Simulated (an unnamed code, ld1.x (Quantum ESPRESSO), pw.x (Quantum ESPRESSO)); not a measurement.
# bismuth: does the ultrasoft potential hold in the solid?

* Element: bismuth (Bi)
* Generator: ld1.x (Quantum ESPRESSO) 7.5
* Type: ultrasoft
* Functional: PBEsol
* Relativity: scalar-relativistic
* Frozen core: [Xe] 4f14 5d10
* Valence charge: 5
* Reference configuration: 6s2 6p3
* Partial waves: 6s (bound): rcut 1.75, rcutus 2.20 bohr; 6s channel at -0.35 Ry: rcut 1.75, rcutus 2.20 bohr; 6p (bound): rcut 2.10, rcutus 2.80 bohr; 6p channel at 1.05 Ry: rcut 2.10, rcutus 2.80 bohr
* Local potential: all-electron potential smoothed inside 2.05 bohr (lloc = -2)
* Core correction: Bessel-smoothed model core inside 1.70 bohr
* Augmentation charge: built from norm-conserving waves at rcut, not smoothed further

Atomic tests: cutoffs needed: 6 Ry and 10 Ry (the cutoffs (Ry, on a coarse ladder) from which the occupation-weighted sum of valence levels, in a spherical-Bessel basis at the reference potential, stays within 10 and 1 mRy of its value at 400 Ry); ghost test: no extra level below or beside the all-electron valence levels (s, p, d, f tested) (spherical-Bessel basis up to 400 Ry, 20 bohr box); largest excitation error: -919 meV (all-electron minus pseudo) for 6s1 6p0, out of 7 test configurations.

Crystal test: bcc Bi in pw.x 7.5, no spin, 12³ k-points, Fermi–Dirac smearing 0.01 Ry, cutoffs 40/600 Ry. The reference is all-electron LAPW (unnamed code) with the same functional, mesh and smearing; V0 and B0 come from Birch–Murnaghan fits to the pressures at five volumes. Errors are pseudo minus all-electron; Δ is the rms difference of the E(V) curves that follow from these fits, minima aligned, over ±6 % about the mean V0. Mesh and smearing are coarse, so the numbers serve the comparison and aren't converged zero-temperature values; the lattice is a test structure that the element need not adopt.

All-electron: a0 = 3.913 Å (V0 = 29.95 Å³/atom), B0 = 59.8 GPa.

**Question.** How far does the potential miss the all-electron equation of state?

**Answer.** mean pressure error (GPa): -22.67. The pressure does not cross zero within the volumes sampled, so no fit is given. This is a poor potential for the solid. The pseudo pressure rises with volume over the whole range, a mechanical instability.

```tsv
V (Å³/atom)	P all-electron (GPa)	P pseudo (GPa)
28.533	3.25	-23.69
29.284	1.41	-23.13
30.035	-0.18	-22.60
30.786	-1.55	-22.10
31.537	-2.73	-21.62
```

**Question.** At the middle volume, how do free energy and pressure move when the wave cutoff is lowered (ecutrho held at 600 Ry)?

**Answer.**

```
cutoff (Ry)  shift of F (meV/atom)  shift of P (GPa)
         18                   +2.3             -0.04
         24                   +1.4             -0.01
         32                   +0.1             -0.00
```

Input at the middle volume:

```
&control
  calculation='scf', prefix='x', pseudo_dir='./', outdir='./tmp', tstress=.true., disk_io='none'
/
&system
  ibrav=0, nat=1, ntyp=1, ecutwfc=40, ecutrho=600, nbnd=9,
  occupations='smearing', smearing='fd', degauss=0.01
/
&electrons
  conv_thr=1e-09, mixing_beta=0.4, electron_maxstep=70
/
ATOMIC_SPECIES
Bi 1.0 Bi.UPF
CELL_PARAMETERS angstrom
  -1.95819475 1.95819475 1.95819475
  1.95819475 -1.95819475 1.95819475
  1.95819475 1.95819475 -1.95819475
ATOMIC_POSITIONS crystal
Bi 0.0000 0.0000 0.0000
K_POINTS automatic
12 12 12 0 0 0
```

```bash
pw.x < Bi.scf.in > Bi.scf.out
```

Lines of the output:

```
Message from routine setup:
     using ibrav=0 with symmetry is DISCOURAGED, use correct ibrav instead
     lattice parameter (alat)  =       6.4094  a.u.
     unit-cell volume          =     202.6862 (a.u.)^3
     number of electrons       =         5.00
     number of Kohn-Sham states=            9
     kinetic-energy cutoff     =      40.0000  Ry
     charge density cutoff     =     600.0000  Ry
     scf convergence threshold =      1.0E-09
     Exchange-correlation= PBESOL
     number of k points=    72  Fermi-Dirac smearing, width (Ry)=  0.0100
     iteration #  1     ecut=    40.00 Ry     beta= 0.40
     total energy              =     -41.89989834 Ry
     estimated scf accuracy    <       0.00337980 Ry
     iteration #  2     ecut=    40.00 Ry     beta= 0.40
     total energy              =     -41.89965105 Ry
     estimated scf accuracy    <       0.00092460 Ry
     iteration #  3     ecut=    40.00 Ry     beta= 0.40
     total energy              =     -41.89973665 Ry
     estimated scf accuracy    <       0.00000631 Ry
     iteration #  4     ecut=    40.00 Ry     beta= 0.40
     total energy              =     -41.89973852 Ry
     estimated scf accuracy    <       0.00000008 Ry
     iteration #  5     ecut=    40.00 Ry     beta= 0.40
     total energy              =     -41.89973852 Ry
     estimated scf accuracy    <       0.00000001 Ry
     iteration #  6     ecut=    40.00 Ry     beta= 0.40
     the Fermi energy is     6.3170 ev
!    total energy              =     -41.89973852 Ry
     estimated scf accuracy    <          2.0E-11 Ry
     smearing contrib. (-TS)   =      -0.00366603 Ry
     The total energy is F=E-TS. E is the sum of the following terms:
     one-electron contribution =       4.48960318 Ry
     hartree contribution      =       0.17158113 Ry
     xc contribution           =     -34.26405023 Ry
     ewald contribution        =     -12.29320658 Ry
     convergence has been achieved in   6 iterations
          total   stress  (Ry/bohr**3)                   (kbar)     P=     -226.01
     Message from routine punch:
     Nothing written, as per user request (disk_io='none')
```

The run at the middle volume (72 k-points, 6 iterations) took about 5.5 s on one core of a shared host (Neoverse-V1, 32 threads, 247 GiB, load 12).
